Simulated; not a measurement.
## TaH, before and after

This trial cell of TaH was written down by chemical analogy (Cccm, No. 66). Its size is a guess.

start:

Space group Cccm (No. 66). a = 3.480 Å, b = 4.900 Å, c = 4.950 Å, α = 90.00°, β = 90.00°, γ = 90.00°
```csv
atom,site,symmetry,x,y,z
Ta,4f,..2/m,0.2500,0.2500,0.5000
H,4a,222,0.0000,0.0000,0.7500
```

Method: DFT PBE, scalar-relativistic, plane waves, PAW. Cutoff 420 eV, Gaussian smearing, Γ-centred meshes. Cell and atoms relax first on a coarse mesh, the cell is then made exact in the group found at 0.06 to 0.08 Å, and last on a converged mesh; the steps can't lower the symmetry of their start. No spin polarisation.

end:

Space group Cccm (No. 66). a = 3.508 Å, b = 4.835 Å, c = 4.880 Å, α = 90.00°, β = 90.00°, γ = 90.00°
```tsv
atom	site	symmetry	x	y	z
Ta	4f	..2/m	0.2500	0.2500	0.5000
H	4a	222	0.0000	0.0000	0.7500
```

The symmetry stays Cccm (No. 66). The volume per atom shrinks by 1.9 %, from 10.6 to 10.3 Å³. The shortest distance goes from 1.95 Å (Ta–H) to 1.93 Å (Ta–H).

| Item | Value |
| --- | --- |
| Volume per atom | 10.35 Å³ |
| Density | 14.60 g/cm³ |
| Energy over the elements | −0.17 eV/atom |
| Gap on the 12×12×8 mesh of the 4-atom cell | 0 eV (a metal) |

The zero of energy is the elements' standard structures at the same level (H₂ as a molecule); no fitted shifts are applied. It lies below the elements, which doesn't yet make it stable against other compounds or structures.

The last run used Gaussian smearing of 0.10 eV. Spin–orbit coupling, which can matter for Ta, is left out. With hydrogen, zero-point motion can shift formation energies by some tens of meV/atom. A later test with randomly moved atoms came back to the same energy, though modes that don't fit the test's cell weren't probed.

Of two of the runs behind this (PBE cell relaxation; inputs of 4 atoms), the shorter needed 9 s of wall time and the longer 46 s, on one thread of AMD EPYC 7R43 (Zen 3). Launch command: `dft run input.yaml --threads 1 --pin off --max-ram 2560MiB --backend cpu --events-out ev --progress --plain --runs-dir out`. The hosts were shared, and the program was a development build.
